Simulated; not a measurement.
Relaxing Ni

Theory: DFT r2SCAN, scalar-relativistic, plane waves, PAW. Cutoff 500 eV, Γ-centred k mesh, Gaussian smearing, collinear spin, first started from parallel moments.

Ni was placed on the alpha-mercury structure type (R-3m, No. 166), at a guessed volume.

```xyz
1
Lattice="1.3160 0.7598 1.6994 -1.3160 0.7598 1.6994 0.0000 -1.5196 1.6994" Properties=species:S:1:pos:R:3 pbc="T T T"
Ni    0.0000    0.0000    0.0000
```

Steps on the 9×9×9 mesh (1 atom). 7 of 9 steps are shown, and the free energy counts from the last. Trial steps that were taken back and renewals of the plane-wave basis can be among the rows.

```csv
step,ΔF (meV/atom),V (Å³/atom),P (GPa)
1,330.9,10.20,19.60
2,174.3,10.36,9.91
3,68.8,10.40,4.90
4,10.6,10.42,2.00
5,1.6,10.49,0.56
7,0.0,10.52,0.26
9,0.0,10.55,-0.15
```

A final relaxation ran on a 28×28×28 mesh. The relaxed crystal, Fm-3m (No. 225):

```
Ni
1.0
     0.00000    1.73878    1.73878
     1.73878    0.00000    1.73878
     1.73878    1.73878    0.00000
Ni
1
Cartesian
  0.0000 0.0000 0.0000
```

```
Volume per atom          : 10.51 Å³
Density                  : 9.27 g/cm³
Gap on the 28×28×28 mesh : 0 eV (a metal)
Net moment per atom      : 0.73 μB
Largest site moment      : 0.80 μB
```

The final run used a 28×28×28 mesh on its 1-atom cell and 0.10 eV smearing. The magnetic state reached may not be the lowest.

A structure relaxed within its symmetry needn't be a true minimum.

Wall time of the runs: r2SCAN single point, 5.9 s; r2SCAN cell relaxation (2 runs), 56 s to 2.6 min each. They ran on one thread (processor not recorded). Each time covers all that its run computed. The program was a development build.
